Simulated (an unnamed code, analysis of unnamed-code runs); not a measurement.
**Migration in TiO2 (Pbcn): V_Ti hop (3.4 Å), charge −4**

Wanted: path and barrier of a jump of Ti in TiO2 (Pbcn) at charge −4. The case: V_Ti hop (3.4 Å), in a cell of 96 host atoms with 1 Ti taken out.

Method: plane-wave PAW DFT, PBEsol; nudged elastic band between two relaxed defect structures at fixed charge in a uniform background, in the unnamed code.

Report form: the programs' logs are mostly left out.

## 1. Set-up

The cell holds 95 atoms: 31 Ti and 64 O. Cell: a = 9.076 Å, b = 10.990 Å, c = 9.758 Å, α = 90.0°, β = 90.0°, γ = 90.0°. It derives from TiO2 (space group Pbcn). Nearest the centre at fractional (0.375, 0.376, 0.500): O17 at 0.84 Å, Ti1 at 1.72 Å, O47 at 2.06 Å, O7 at 2.17 Å, O54 at 2.32 Å, O6 at 2.50 Å, Ti75 at 2.86 Å, Ti15 at 2.87 Å. The cell carries charge −4.

The cell's shortest repeat is 9.1 Å.

## 2. Relaxation of the start point, charge −4

A barrier is counted from a minimum, so both ends are relaxed first. Small random displacements break the symmetry of the ideal sites, so that the defect can distort if it gains by it. The charge of −4 is set by the electron count, and a uniform background keeps the cell neutral.

Input file qm4.start/input.yaml:

```yaml
crystal:
  lattice:
    - [9.07556403, 0.0, 0.0]
    - [0.0, 10.98982655, 0.0]
    - [0.0, 0.0, 9.75788854]
  atoms:
    - { symbol: Ti, position: [0.25, 0.33756261, 0.375] }
    - { symbol: Ti, position: [0.0, 0.41243739, 0.125] }
    - { symbol: Ti, position: [0.25, 0.16243739, 0.125] }
    - { symbol: Ti, position: [0.0, 0.08756261, 0.375] }
    - { symbol: O, position: [0.36421686, 0.30910843, 0.04060294] }
    - { symbol: O, position: [0.11421686, 0.44089157, 0.45939706] }
    - { symbol: O, position: [0.38578314, 0.44089157, 0.29060294] }
    - { symbol: O, position: [0.13578314, 0.30910843, 0.20939706] }
    - { symbol: O, position: [0.36421686, 0.19089157, 0.29060294] }
[... 2 atom lines left out ...]
    - { symbol: O, position: [0.13578314, 0.19089157, 0.45939706] }
    - { symbol: Ti, position: [0.25, 0.33756261, 0.875] }
    - { symbol: Ti, position: [0.0, 0.41243739, 0.625] }
    - { symbol: Ti, position: [0.25, 0.16243739, 0.625] }
[... 1 atom line left out ...]
    - { symbol: O, position: [0.36421686, 0.30910843, 0.54060295] }
[... 1 atom line left out ...]
    - { symbol: O, position: [0.38578314, 0.44089157, 0.79060294] }
    - { symbol: O, position: [0.13578314, 0.30910843, 0.70939706] }
    - { symbol: O, position: [0.36421686, 0.19089157, 0.79060294] }
    - { symbol: O, position: [0.11421686, 0.05910843, 0.70939706] }
    - { symbol: O, position: [0.38578314, 0.05910843, 0.54060295] }
[... 4 atom lines left out ...]
    - { symbol: Ti, position: [0.0, 0.58756261, 0.375] }
[... 4 atom lines left out ...]
    - { symbol: O, position: [0.36421686, 0.69089157, 0.29060294] }
    - { symbol: O, position: [0.11421686, 0.55910843, 0.20939706] }
    - { symbol: O, position: [0.38578314, 0.55910843, 0.04060294] }
    - { symbol: O, position: [0.13578314, 0.69089157, 0.45939706] }
[... 2 atom lines left out ...]
    - { symbol: Ti, position: [0.25, 0.66243739, 0.625] }
[... 1 atom line left out ...]
    - { symbol: O, position: [0.36421686, 0.80910843, 0.54060295] }
[... 3 atom lines left out ...]
    - { symbol: O, position: [0.36421686, 0.69089157, 0.79060294] }
    - { symbol: O, position: [0.11421686, 0.55910843, 0.70939706] }
    - { symbol: O, position: [0.38578314, 0.55910843, 0.54060295] }
[... 1 atom line left out ...]
    - { symbol: Ti, position: [0.75, 0.33756261, 0.375] }
    - { symbol: Ti, position: [0.5, 0.41243739, 0.125] }
[... 1 atom line left out ...]
    - { symbol: Ti, position: [0.5, 0.08756261, 0.375] }
[... 1 atom line left out ...]
    - { symbol: O, position: [0.61421686, 0.44089157, 0.45939706] }
[... 1 atom line left out ...]
    - { symbol: O, position: [0.63578314, 0.30910843, 0.20939706] }
[... 3 atom lines left out ...]
    - { symbol: O, position: [0.63578314, 0.19089157, 0.45939706] }
[... 1 atom line left out ...]
    - { symbol: Ti, position: [0.75, 0.16243739, 0.625] }
[... 1 atom line left out ...]
    - { symbol: O, position: [0.86421686, 0.30910843, 0.54060295] }
[... 2 atom lines left out ...]
    - { symbol: O, position: [0.63578314, 0.30910843, 0.70939706] }
[... 1 atom line left out ...]
    - { symbol: O, position: [0.61421686, 0.05910843, 0.70939706] }
[... 5 atom lines left out ...]
    - { symbol: Ti, position: [0.5, 0.58756261, 0.375] }
[... 5 atom lines left out ...]
    - { symbol: O, position: [0.61421686, 0.55910843, 0.20939706] }
[... 1 atom line left out ...]
    - { symbol: O, position: [0.63578314, 0.69089157, 0.45939706] }
[... 2 atom lines left out ...]
    - { symbol: Ti, position: [0.75, 0.66243739, 0.625] }
    - { symbol: Ti, position: [0.5, 0.58756261, 0.875] }
[... 5 atom lines left out ...]
    - { symbol: O, position: [0.61421686, 0.55910843, 0.70939706] }
    - { symbol: O, position: [0.88578314, 0.55910843, 0.54060295] }
    - { symbol: O, position: [0.63578314, 0.69089157, 0.95939706] }
total_charge: -4
basis:
  ecutwfc: 420
  xc_grid: 2
hamiltonian:
  xc: pbesol
kpoints:
  mp_grid: { grid: [1, 1, 1], shift: [0.25, 0.25, 0.25] }
scf:
  occupations: { method: fixed }
  max_iter: 120
output:
  forces: true
relax:
  f_tol: 0.02
  max_steps: 70
  random_displacement: { amplitude: 0.03, seed: 1247 }
```

Launch:

```console
> dft run input.yaml --threads 32 --pin off --max-ram 84787MiB --backend cuda --events-out ev --progress --plain --runs-dir out --max-vram 78GiB
```

Elapsed: 5.9 s, on 1 × NVIDIA GB200 with 32 threads of Arm Neoverse V2, shared host; peak memory 1.4 GiB; 19 s of CPU time.

The steps of the relaxation:

| step | energy less that of the first step (eV) | largest force component (eV/Å) |
| --- | --- | --- |
| 1 | 0.0000 | 3.8984 |
| 3 | -4.4952 | 0.8106 |
| 5 | -4.7295 | 0.1121 |
| 7 | -4.7349 | 0.0112 |

The atoms that moved most (Å, from the sites as typed, ahead of the random displacement, the mean shift of all atoms taken out):

| atom | dx | dy | dz | length |
| --- | --- | --- | --- | --- |
| Ti87 | -0.021 | -0.143 | -0.146 | 0.206 |
| Ti75 | 0.021 | -0.141 | 0.147 | 0.205 |
| O54 | 0.093 | 0.067 | -0.156 | 0.194 |
| O19 | -0.095 | 0.069 | 0.153 | 0.192 |
| Ti62 | -0.079 | 0.124 | 0.077 | 0.166 |
| Ti15 | 0.079 | 0.122 | -0.076 | 0.164 |
| O93 | 0.086 | 0.102 | 0.051 | 0.143 |
| O47 | -0.086 | 0.102 | -0.050 | 0.143 |

Neighbours of Ti1 at the end:

| atom | distance (Å) |
| --- | --- |
| O17 | 1.798 |
| O6 | 1.882 |
| O7 | 1.882 |
| O8 | 2.032 |
| O12 | 2.090 |
| O9 | 2.105 |
| Ti15 | 2.915 |
| Ti3 | 3.123 |
| O47 | 3.170 |

This step gave:

* free energy: -112670.4744 eV
* r.m.s. move of the farther half of the atoms: 0.03248 Å
* largest move from the ideal geometry of this structure, a common shift of the far atoms taken out: 0.2065 Å

The relaxation gained 4.735 eV and ended with a largest force component of 0.011 eV/Å.

## 3. Relaxation of the end point, charge −4

The end point is relaxed in the same cell and settings, so that the two energies compare. Atoms more than 3.2 Å from the middle of the hop start where the first relaxation left them, the nearer ones on or close to their ideal places, with small random displacements.

Input file qm4.end/input.yaml:

```yaml
crystal:
  lattice:
    - [9.07556403, 0.0, 0.0]
    - [0.0, 10.98982655, 0.0]
    - [0.0, 0.0, 9.75788854]
  atoms:
    - { symbol: Ti, position: [0.5, 0.413505, 0.625] }
    - { symbol: Ti, position: [-0.00018524, 0.410852, 0.12513049] }
[... 3 atom lines left out ...]
    - { symbol: O, position: [0.11421686, 0.44089157, 0.45939706] }
    - { symbol: O, position: [0.38578314, 0.44089157, 0.29060294] }
[... 1 atom line left out ...]
    - { symbol: O, position: [0.36421686, 0.19089157, 0.29060294] }
[... 2 atom lines left out ...]
    - { symbol: O, position: [0.13578314, 0.19089157, 0.45939706] }
[... 2 atom lines left out ...]
    - { symbol: Ti, position: [0.25, 0.16243739, 0.625] }
[... 1 atom line left out ...]
    - { symbol: O, position: [0.36421686, 0.30910843, 0.54060295] }
[... 1 atom line left out ...]
    - { symbol: O, position: [0.38578314, 0.44089157, 0.79060294] }
    - { symbol: O, position: [0.13578314, 0.30910843, 0.70939706] }
[... 26 atom lines left out ...]
    - { symbol: O, position: [0.38578314, 0.55910843, 0.54060295] }
[... 6 atom lines left out ...]
    - { symbol: O, position: [0.61421686, 0.44089157, 0.45939706] }
[... 20 atom lines left out ...]
    - { symbol: Ti, position: [0.5, 0.58756261, 0.375] }
[... 19 atom lines left out ...]
    - { symbol: O, position: [0.63614951, 0.69183442, 0.95849171] }
total_charge: -4
basis:
  ecutwfc: 420
  xc_grid: 2
hamiltonian:
  xc: pbesol
kpoints:
  mp_grid: { grid: [1, 1, 1], shift: [0.25, 0.25, 0.25] }
scf:
  occupations: { method: fixed }
  max_iter: 120
output:
  forces: true
relax:
  f_tol: 0.02
  max_steps: 70
  random_displacement: { amplitude: 0.01, seed: 1247 }
```

Run time: 5.6 s. Hardware: 1 × NVIDIA GB200 with 32 threads; peak memory 1.4 GiB; 20 s of CPU time.

The steps of the relaxation:

| step | energy less that of the first step (eV) | largest force component (eV/Å) |
| --- | --- | --- |
| 1 | 0.0000 | 4.2369 |
| 3 | -4.7474 | 1.3749 |
| 5 | -5.1999 | 0.1461 |
| 7 | -5.2087 | 0.0188 |

The atoms that moved most (Å, from the sites as typed, ahead of the random displacement):

| atom | dx | dy | dz | length |
| --- | --- | --- | --- | --- |
| Ti87 | 0.066 | 0.129 | 0.162 | 0.217 |
| Ti15 | 0.018 | 0.146 | -0.145 | 0.207 |
| O17 | 0.094 | -0.066 | 0.155 | 0.193 |
| Ti3 | 0.024 | 0.127 | 0.132 | 0.185 |
| Ti28 | 0.088 | -0.114 | 0.111 | 0.182 |
| O8 | -0.087 | -0.047 | -0.135 | 0.168 |
| Ti75 | -0.082 | -0.119 | -0.074 | 0.162 |
| Ti74 | 0.126 | 0.039 | 0.086 | 0.158 |

Neighbours of Ti1 at the end:

| atom | distance (Å) |
| --- | --- |
| O17 | 1.759 |
| O67 | 1.902 |
| O54 | 1.953 |
| O19 | 1.957 |
| O47 | 2.066 |
| O93 | 2.148 |
| Ti75 | 3.084 |
| Ti87 | 3.130 |
| O60 | 3.179 |

This step gave:

```
free energy                                                                                       : -112670.4667 eV
r.m.s. move of the farther half of the atoms                                                      : 0.03244 Å
largest move from the ideal geometry of this structure, a common shift of the far atoms taken out : 0.2071 Å
```

The relaxation gained 5.209 eV and ended with a largest force component of 0.019 eV/Å. The end lies 0.008 eV above the start.

(Continued in part 2 of 2.)

[Logs are printed without paths, hosts, clocks, repeated set-up lines and the standing remarks that a program may print on its own settings, such as how far it seeks lower states.]

[Hosts, paths, dates, database ids (printed as entryN), source tags and the programs' standing remarks are cut or masked in the printed files.]
